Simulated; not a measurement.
# Structures of Cs$_{3}$Ti: which is lowest?

Plane-wave DFT with scalar-relativistic PAW potentials, cutoff 420 eV, Γ-centred meshes chosen by cell and gap, Gaussian smearing with energies taken to zero width. Every cell was relaxed (cell and atoms) in a run of its own, within the symmetry of its start. Functional: PBE.

Relaxed structures (starts from databases or built by putting these elements on another compound's sites):
A. Pm-3n, 8 atoms in the computed cell, a = 8.091 Å; sites (symmetry × multiplicity) Cs -4m.2 × 6, Ti m-3. × 2; start: built
B. Pm-3m, 4 atoms in the computed cell, a = 6.459 Å; sites (symmetry × multiplicity) Cs 4/mm.m × 3, Ti m-3m × 1; start: built

Q: Rank them by energy. Could pressure change the order?

A:
```csv
structure,group,E − E(lowest) (meV/atom),V (Å³/atom),gap on mesh (eV)
A,Pm-3n,0.0,66.22,0.00
B,Pm-3m,19.3,67.37,0.00
```

A is lowest, 19 meV/atom under B. The lowest is also the densest of these, so pressure wouldn't bring one of the others in at first order. Other structures may lie lower than all of these, and vibrations aren't counted.

Spin-orbit coupling is left out, which matters for the bands of heavy elements.

Of two timed runs behind this (PBE cell relaxation; inputs of 4 to 8 atoms), the shorter took 79 s of wall time and the longer 2.8 min, on one thread of Arm Neoverse N1. Launch command: `dft run input.yaml --threads 1 --pin off --max-ram 2560MiB --backend cpu --events-out ev --progress --plain --runs-dir out`. The hosts were shared with other jobs. The program was a development build.
